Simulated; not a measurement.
# Every step of a relaxation of Ta$_{2}$C

DFT, PBE, all-electron LAPW, non-relativistic; a Γ-centred 13×13×7 k mesh, Fermi–Dirac smearing of 0.05 eV, no spin polarisation. The run relaxes cell and atoms at a target pressure of 0 GPa.

Command: `dft run input.yaml --threads 1 --pin off --max-ram 3072MiB --backend cpu --events-out ev --progress --plain --runs-dir out` It took 12 min on 1 thread of Arm Neoverse V1, on a shared host, peak memory 1 GiB.

```yaml
crystal:
  lattice:
    - [3.1223020274, 0.0, 0.0]
    - [-1.5611510137, 2.703992874, 0.0]
    - [0.0, 0.0, 4.9607515842]
  atoms:
    - { symbol: Ta, position: [0.3333333333, 0.6666666667, 0.2527074124] }
    - { symbol: Ta, position: [0.6666666667, 0.3333333333, 0.7472925876] }
    - { symbol: C, position: [0.0, 0.0, 0.0] }
kpoints:
  mp_grid: { grid: [13, 13, 7] }
scf:
  occupations: { method: fermi_dirac, width: 0.05 }
hamiltonian:
  xc: pbe
  pseudopotentials:
    kind: all_electron
    lapw: { basis_error: 0.0005 }
    relativity: none
output:
  forces: true
  stress: true
  eigenvalues: true
relax:
  f_tol: 0.005
  max_steps: 20
  cell: {}
```

Each step lists its free energy a cell above the last geometry, the pressure, the cell vectors (Å), and Cartesian positions (Å) with forces (eV/Å).

The first step:

```
step 1  dF = 113.46 meV  P = 14.68 GPa
  cell 3.1223 0.0000 0.0000  -1.5612 2.7040 0.0000  0.0000 0.0000 4.9608
  Ta 0.0000 1.8027 1.2536   0.0000 0.0000 0.0019
  Ta 1.5612 0.9013 3.7071   0.0000 0.0000 -0.0019
  C 0.0000 0.0000 0.0000   0.0000 0.0000 0.0000
```

Problem. Where does the relaxation end, and by which steps?

Solution. After 6 geometries, with conventional a, b, c = 3.184, 3.184, 5.068 Å, at 14.830 Å³/atom (+6.22 % against the start) in space group P-3m1, with a shortest distance of 2.229 Å. The further steps:
```
step 2  dF = 161.58 meV  P = -7.89 GPa  (not accepted)
  cell 3.2425 0.0000 0.0000  -1.6212 2.8080 0.0000  0.0000 0.0000 5.2025
  Ta 0.0000 1.8720 1.2196   0.0000 0.0000 1.0038
  Ta 1.6212 0.9360 3.9829   0.0000 0.0000 -1.0038
  C 0.0000 0.0000 0.0000   0.0000 0.0000 0.0000
step 3  dF = 3.95 meV  P = -0.11 GPa
  cell 3.1872 0.0000 0.0000  -1.5936 2.7602 0.0000  0.0000 0.0000 5.0784
  Ta 0.0000 1.8401 1.2511   0.0000 0.0000 0.2995
  Ta 1.5936 0.9201 3.8273   0.0000 0.0000 -0.2995
  C 0.0000 0.0000 0.0000   0.0000 0.0000 0.0000
step 4  dF = 0.51 meV  P = 0.25 GPa
  cell 3.1848 0.0000 0.0000  -1.5924 2.7581 0.0000  0.0000 0.0000 5.0653
  Ta 0.0000 1.8387 1.2565   0.0000 0.0000 0.1154
  Ta 1.5924 0.9194 3.8088   0.0000 0.0000 -0.1154
  C 0.0000 0.0000 0.0000   0.0000 0.0000 0.0000
step 5  dF = 0.06 meV  P = -0.12 GPa
  cell 3.1829 0.0000 0.0000  -1.5915 2.7565 0.0000  0.0000 0.0000 5.0720
  Ta 0.0000 1.8377 1.2631   0.0000 0.0000 -0.0258
  Ta 1.5915 0.9188 3.8089   0.0000 0.0000 0.0258
  C 0.0000 0.0000 0.0000   0.0000 0.0000 0.0000
step 6  dF = 0.00 meV  P = -0.01 GPa
  cell 3.1839 0.0000 0.0000  -1.5919 2.7573 0.0000  0.0000 0.0000 5.0676
  Ta 0.0000 1.8382 1.2613   0.0000 0.0000 -0.0005
  Ta 1.5919 0.9191 3.8063   0.0000 0.0000 0.0005
  C 0.0000 0.0000 0.0000   0.0000 0.0000 0.0000
step 7  dF = 0.00 meV  P = -0.01 GPa  (same geometry on a basis chosen anew; earlier energies don't compare to the last digit)
  cell 3.1839 0.0000 0.0000  -1.5919 2.7573 0.0000  0.0000 0.0000 5.0676
  Ta 0.0000 1.8382 1.2613   0.0000 0.0000 -0.0005
  Ta 1.5919 0.9191 3.8063   0.0000 0.0000 0.0005
  C 0.0000 0.0000 0.0000   0.0000 0.0000 0.0000
```
